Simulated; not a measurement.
**ZnCd$_{3}$Se$_{2}$S$_{2}$ (Pmn2_1) at 2 levels of theory**

One geometry, relaxed with PBE; plane waves with PAW potentials, scalar-relativistic. No spin polarisation. Gaps are the least over mesh and band path; pressure is positive in compression.

Space group Pmn2_1 (No. 31). a = 8.423 Å, b = 7.272 Å, c = 6.842 Å, α = 90.00°, β = 90.00°, γ = 90.00°
```tsv
atom	site	symmetry	x	y	z
Zn	2a	m..	0.5000	0.1582	0.5084
Cd	4b	1	0.2512	0.6776	0.4916
Cd	2a	m..	0.0000	0.1530	0.5059
Se	4b	1	0.7375	0.3240	0.3830
S	2a	m..	0.0000	0.8307	0.3536
S	2a	m..	0.5000	0.8558	0.3828
```

```json
{"level": "PBE", "cutoff (eV)": "420", "k mesh": "4×4×4", "gap (eV)": "0.93", "pressure (GPa)": "0.0"}
```

What comes out on the same cell with r2SCAN?

| level | cutoff (eV) | k mesh | gap (eV) | pressure (GPa) |
| --- | --- | --- | --- | --- |
| r2SCAN | 500 | 4×4×4 | 1.42 | -1.6 |

The cell was found from a proposed guess, not taken from experiment.

Run times: 4 of the runs behind this (inputs of 16 atoms) took 70 s to 17 min of wall time each, on one thread of Intel Xeon 6975P-C (Granite Rapids). The hosts were shared with other jobs. The program was a development build.
